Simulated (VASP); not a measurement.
Crystal: CsYS2.

```xyz
4
Lattice="4.0915 0.0000 0.0000 -2.0458 3.5434 0.0000 -2.0458 1.1811 7.6976" Properties=species:S:1:pos:R:3 pbc="T T T"
Y     0.0000    2.3623    3.8488
Cs    0.0000    0.0000    0.0000
S    -2.0458    3.5434    5.3321
S     2.0458    1.1811    2.3655
```

The cell was built by a generator and needn't be a form met in nature.

Base run:

| Item | Value |
| --- | --- |
| Program | VASP 6.6.1 |
| Functional | PBEsol |
| Potentials or basis | VASP PAW PBE potentials, release 64 (Y_sv, Cs_sv, S) |
| Cutoff | 520 eV |
| k mesh | 5 × 5 × 5 |
| Occupations | fermi-dirac, width 0.1 eV |
| Spin | no spin polarisation |

Its results: band gap on the k mesh 2.06 eV, indirect (least direct gap 2.47 eV); pressure -0.5 GPa; largest force 0.587 eV/Å.

Problem. The run is repeated on the same cell with these changes: further incar settings from ALGO = Normal; EDIFF = 1e-06; NBANDS = 24 to ALGO = Fast; EDIFF = 1e-07; NBANDS = 24; dispersion from none to D4. What comes out?

Solution. Band gap on the k mesh 2.06 eV, indirect (least direct gap 2.47 eV); pressure -1.3 GPa; largest force 0.588 eV/Å.

Caveats: the PAW data sets were made with another functional, which shifts forces and pressure a little; spin-orbit coupling is left out, which moves the levels of the heavy elements; an odd mesh through Γ misses points on the zone boundary, where band edges often lie.

Wall time of the runs with 4 atoms in the input: PBEsol single point, 64 s; PBEsol+D4 single point, 1.8 min. They ran on one MPI rank of Intel Xeon Platinum 8488C (Sapphire Rapids). Launch command: `mpirun -np 1 vasp_std > vasp.out`. The times give a sense of scale, and aren't a controlled comparison. The hosts were shared with other jobs, which can slow a run.
